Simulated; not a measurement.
# RbLuS2: S vacancy

Computed with a plane-wave PAW code (scalar-relativistic, PAW set soft_2): r2SCAN, collinear spin, 500 eV cutoff, k-mesh 2×2×2 shifted by half a step.

The relaxed host crystal (Kohn–Sham gap 2.67 eV):

```
Rb Lu S
1.0
     1.98784    1.14768    7.63860
    -1.98784    1.14768    7.63860
     0.00000   -2.29536    7.63860
Rb Lu S
1 1 2
Direct
  0.50000 0.50000 0.50000
  0.00000 0.00000 0.00000
  0.27027 0.27027 0.27027
  0.72973 0.72973 0.72973
```

Supercell of 28 atoms, rows of the matrix [[-1,2,0],[0,-1,2],[2,0,-1]] times the cell vectors; S vacancy at (0.270, 0.270, 0.270) in fractions of the cell above. Atoms are relaxed at the host's cell, from a start shaken by 0.03 Å near the defect.

How does the lattice relax around the defect, and where do the electrons go?

Distances from the empty S site (Å), by shell of the perfect crystal:

```csv
shell,perfect crystal,"relaxed, charge 0"
3 Lu,2.71,2.71
3 Rb,3.30,3.27
3 S,3.69,3.68
6 S,3.98,3.96
```

```json
{"charge": "0", "moment of the cell (μB)": "0.00", "gap of the cell on the mesh (eV)": "0.66", "carriers": "none in the bands"}
```

On this mesh the host's own supercell has a gap of 2.94 eV.

Formation energy of the neutral defect: 5.30 eV, taking atoms from and to the elements' standard states (no corrections for gases), so it belongs to those chemical potentials alone.

Caveats: a moment set at the start was lost; semilocal functionals make gaps too small, which shifts levels too; small supercell, so energies and levels can be off by tenths of an eV; one random start near the defect, so other minima are possible.

Removing a neutral S atom leaves behind the two electrons that sulfide had taken from the cations. With no carriers in the bands and no net moment, they most likely pair in a vacancy-centred state, much like an F centre. This accounts for the drop in the cell's gap from 2.94 to 0.66 eV: the smaller value separates the filled defect state from the lowest empty state, which may be the conduction band edge or another defect-derived level. The filled state probably draws on Lu 5d and 6s orbitals pointing into the void, since the 4f shell of Lu(III) is full and contributes little to bonding.

The lattice barely responds. The Lu neighbours stay at 2.71 Å and the Rb shell moves in only from 3.30 to 3.27 Å, which suggests that the trapped pair screens the repulsion between the cations much as the sulfide ion did. The formation energy of 5.30 eV refers to sulfur-rich conditions, and a lower sulfur chemical potential would reduce it. Whether the vacancy readily gives up its electrons remains open without its positive charge states.

Run times: 6 of the runs behind this (1 unconverged or failed) lasted 5.4 s to 8.5 min of wall time each (median 13 s), on 8 threads of Arm Neoverse V1. Among them: r2SCAN single point (28 atoms), 8.3 s; r2SCAN cell relaxation (2 runs, 4 atoms), 13 to 14 s each; r2SCAN relaxation (27 atoms), 3.8 min. Launch command: `dft run input.yaml --threads 8 --pin off --max-ram 14336MiB --backend cpu --events-out ev --progress --plain --runs-dir out`. The times give a sense of scale, and aren't a controlled comparison. The machines were shared with other jobs. The program was a development build.
